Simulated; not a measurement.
Screening candidate structures of HfIn4SiO6

All numbers below come from an electronic-structure code, DFT PBE, scalar-relativistic, plane waves, PAW. Each cell gets a short relaxation within its symmetry: 420 eV, a coarse mesh through Γ, smearing of 0.15 eV, at most 16 steps to 0.08 eV/Å and 0.8 GPa. No spin polarisation. Energies are free energies per atom, good to about 0.1 eV/atom between metallic cells, end volumes are rough, and groups of ends are read at 0.1 Å.

The candidates are structure types from databases with the species swapped, cells proposed by chemical analogy and random cells on Wyckoff sites, with guessed sizes. Not shown: 3 further candidates, unfinished, in doubt or set aside.

```csv
#,made from,sites,V start (Å³/atom)
1,NaAs4IO6 cell (P6/mmm),Hf 1a; In 4h; Si 1b; O 6i,16.9
2,LaCeB4Rh6 cell (Pmmm),"Hf 1c; In 2r, 2q; Si 1e; O 1b, 1h, 4v",15.2
3,random sites (Cmmm),"Hf 2a; In 8o; Si 2c; O 8q, 4e",17.1
4,random sites (P4/mmm),"Hf 1c; In 4m; Si 1d; O 1b, 4k, 1a",18.3
5,random sites (I-4m2),"Hf 2a; In 8i; Si 2d; O 2c, 8h, 2b",17.1
6,random sites (P-1),"Hf 1b; In 2i, 1h, 1c; Si 1e; O 2i, 1g, 2i, 1f",19.5
7,random sites (P4/mmm),"Hf 1c; In 4m; Si 1d; O 2e, 4o",17.0
8,PrYCo6Ni4 cell (Pmmm),"Hf 1e; In 4v; Si 1c; O 2r, 2q, 1h, 1b",17.3
9,random sites (Pm),"Hf 1b; In 1b, 2c, 1a; Si 1b; O 2c, 1a, 1b, 2c",19.1
10,random sites (R3m),"Hf 3a; In 9b, 3a; Si 3a; O 18c",18.6
11,random sites (P4/mmm),"Hf 1a; In 2h, 2f; Si 1d; O 4j, 1c, 1b",18.0
12,random sites (Fmmm),"Hf 4b; In 16n; Si 4a; O 8c, 16j",18.7
13,random sites (P4/mmm),"Hf 1a; In 4n; Si 1d; O 4i, 2g",18.6
14,proposed by analogy (C2),"Hf 2a; In 2b, 2b, 2b, 2a; Si 2a; O 4c, 4c, 4c",15.3
15,random sites (F-43m),Hf 4a; In 16e; Si 4c; O 24g,17.1
16,KRbFe4S6 cell (Amm2),"Hf 2a; In 8f; Si 2b; O 4d, 4e, 2a, 2b",15.7
17,KAs4IO6 cell (P6/mmm),Hf 1b; In 4h; Si 1a; O 6i,15.2
18,Li4MnCrO6 cell (C2),"Hf 2b; In 2a, 2b, 2a, 2a; Si 2b; O 4c, 4c, 4c",13.5
19,proposed by analogy (P312),"Hf 1a; In 2h, 2i; Si 1c; O 6l",15.2
20,proposed by analogy (P312),"Hf 1a; In 2g, 2i; Si 1c; O 6l",15.2
21,random sites (P-6m2),"Hf 1e; In 2h, 1d, 1f; Si 1b; O 6n",15.4
22,random sites (P-1),"Hf 1g; In 2i, 1d, 1e; Si 1f; O 2i, 1c, 1b, 2i",17.4
23,proposed by analogy (Cm),"Hf 2a; In 4b, 4b; Si 2a; O 4b, 2a, 2a, 4b",15.4
24,Li4TiCrO6 cell (C2),"Hf 2a; In 2b, 2a, 2b, 2b; Si 2a; O 4c, 4c, 4c",13.7
```

Question: Which candidates end lowest after the short relaxation, and how do the others rank?

Answer: The lowest end has space group P312 (No. 149) and 19.7 Å³/atom; only candidate 19 reaches it. The lowest start before relaxing, candidate 19, is that one. 3 other ends lie within 0.1 eV/atom of it, so the top isn't resolved yet.

| # | E start (eV/atom) | E end (eV/atom) | end group | V end (Å³/atom) | finished | same end as |
| --- | --- | --- | --- | --- | --- | --- |
| 19 | 0.26 | 0.00 | P312 | 19.7 | yes | - |
| 23 | 0.45 | 0.02 | Cm | 19.2 | stopped early | - |
| 20 | 0.39 | 0.05 | P312 | 20.1 | yes | - |
| 24 | 0.81 | 0.07 | C2 | 15.8 | yes | - |
| 14 | 0.77 | 0.12 | C2 | 14.9 | stopped early | - |
| 18 | 0.80 | 0.15 | C2 | 14.7 | stopped early | 14 |
| 22 | 3.15 | 0.58 | P-1 | 15.8 | stopped early | - |
| 9 | 4.82 | 0.73 | Pm | 22.0 | stopped early | - |
| 16 | 3.14 | 0.77 | Amm2 | 16.5 | stopped early | - |
| 2 | 1.41 | 0.84 | Pmmm | 15.5 | stopped early | - |
| 15 | 1.19 | 0.98 | F-43m | 14.9 | yes | - |
| 5 | 6.17 | 1.11 | I-4m2 | 18.1 | stopped early | - |
| 8 | 2.08 | 1.12 | Pmmm | 17.2 | yes | - |
| 6 | 1.78 | 1.21 | P-1 | 16.6 | stopped early | - |
| 3 | 9.59 | 1.27 | Cmmm | 18.3 | yes | - |
| 10 | 3.36 | 1.27 | R3m | 17.3 | stopped early | - |
| 21 | 5.11 | 1.31 | P-6m2 | 18.1 | yes | - |
| 4 | 11.65 | 1.46 | P4/mmm | 19.9 | stopped early | - |
| 1 | 2.62 | 1.51 | P6/mmm | 16.9 | yes | - |
| 17 | 3.48 | 1.51 | P6/mmm | 17.0 | yes | 1 |
| 11 | 6.79 | 1.57 | P4/mmm | 31.7 | yes | - |
| 13 | 2.96 | 1.65 | P4/mmm | 21.9 | yes | - |
| 12 | 4.14 | 1.70 | Fmmm | 15.3 | stopped early | - |
| 7 | 13.44 | 1.72 | P4/mmm | 26.4 | stopped early | - |

Energies count from the lowest end; groups are read at 0.1 Å. Cells stopped early, at the step cap or the time limit, are upper bounds. Ends are matched loosely, so a merged end can be a slightly distorted copy, and ends listed apart can be strained forms of one structure.

Spin–orbit coupling, which can matter for Hf, is left out. A magnetic state wasn't ruled out in cells without spin, among them F-43m. The runs shown took about 55 CPU minutes on AMD EPYC 7R43 64-Core Processor (Zen 3), a shared host. Some candidate types were left out of the draw beforehand, so a known form may be missing.
